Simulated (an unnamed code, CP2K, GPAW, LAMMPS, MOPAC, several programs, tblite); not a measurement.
# Zn2TeS: cheap methods against density-functional theory

Zn2TeS is computed with 12 methods, up to r2SCAN.

Method: no spin polarisation, static lattice; gaps from single points on the cell relaxed beforehand with r²SCAN, in LAMMPS, MOPAC, tblite, CP2K, GPAW, the unnamed code (versions at each run).

1 further run of the same task is left out (set aside as unsound or not needed).

**1. The structure to begin with**

It takes space group P3m1 (No. 156, trigonal). The conventional cell has a = 4.070 Å, b = 4.070 Å, c = 6.685 Å, α = 90.00°, β = 90.00°, γ = 120.00°. S (site symmetry 3m) has 4 Zn at 2.33 to 2.44 Å as nearest neighbours. Te (site symmetry 3m) is surrounded by 4 Zn at 2.58 to 2.64 Å. Zn (site symmetry 3m) has 1 S at 2.33 Å and 3 Te at 2.58 Å as nearest neighbours. Around Zn (site symmetry 3m) lie 3 S at 2.44 Å and 1 Te at 2.64 Å.

Coordinates:

```cif
data_structure
_symmetry_space_group_name_H-M 'P 1'
_symmetry_Int_Tables_number 1
_cell_length_a 4.0696
_cell_length_b 4.0696
_cell_length_c 6.6852
_cell_angle_alpha 90.000
_cell_angle_beta 90.000
_cell_angle_gamma 120.000
_cell_volume 95.89
loop_
_atom_site_label
_atom_site_type_symbol
_atom_site_fract_x
_atom_site_fract_y
_atom_site_fract_z
_atom_site_occupancy
S1 S 0.66667 0.33333 0.00130 1
Te1 Te 0.33333 0.66667 0.49556 1
Zn1 Zn 0.66667 0.33333 0.65319 1
Zn2 Zn 0.33333 0.66667 0.09996 1
```

The structure type (ordered alloy on wurtzite lattice) is imposed and need not be the compound's stable one.

**Question.** The methods are CdTeZnSeHgS0.sw, PM6, PM7, GFN1-xTB (tblite), GFN2-xTB (tblite), PBE/DZVP, PBE/single-zeta, PBE/SZV, coarse PBE, GLLB-SC, PBE, r2SCAN. What gap does r2SCAN give on this cell, and which other methods (full PBE left aside) come nearest to r2SCAN and farthest in gap, volume and bulk modulus?

```
                                               quantity                                                  value
                                                 r2SCAN                  gap 0.75 eV, 23.97 Å³/atom, B₀ 61 GPa
         gap: nearest and farthest of the other methods                     GLLB-SC (+0.07 eV), PM7 (+5.13 eV)
      volume: nearest and farthest of the other methods  CdTeZnSeHgS0.sw (+1.3 %), GFN1-xTB (tblite) (+11.4 %)
bulk modulus: nearest and farthest of the other methods               PBE/DZVP (-9 %), CdTeZnSeHgS0.sw (+60 %)
```

In words: For the gap, of the 9 methods compared (full PBE left aside), GLLB-SC comes nearest to r2SCAN and PM7 is farthest. For the volume, of the 4 methods compared (full PBE left aside), CdTeZnSeHgS0.sw comes nearest to r2SCAN and GFN1-xTB (tblite) is farthest. Among the 4 methods compared for the bulk modulus (full PBE left aside), PBE/DZVP is nearest to r2SCAN and CdTeZnSeHgS0.sw farthest. Classical potentials are fitted to lattice constants of common crystals, so a close volume there is built in, not predicted. A minimal basis or a coarse cutoff and mesh shifts results by its own error, so closeness to r2SCAN can be chance. Cluster runs see only the k-points that fold onto the zone centre, so their gaps can miss the band edges. GLLB-SC is compared with its derivative discontinuity added. No volume is given for PM6, PM7, GFN2-xTB (tblite), PBE/single-zeta, coarse PBE, which can hide a larger miss. CPU cost: r2SCAN, 47 s. GFN1-xTB (tblite) disagrees with r2SCAN even on whether there is a gap. r2SCAN is a yardstick, not the truth: it usually gives gaps below the measured ones. Spin-orbit coupling is left out throughout.

Hardware used for the timed runs behind this: 1 to 2 threads of Arm Neoverse V2. The hosts were shared with other jobs. The unnamed code was a development build.
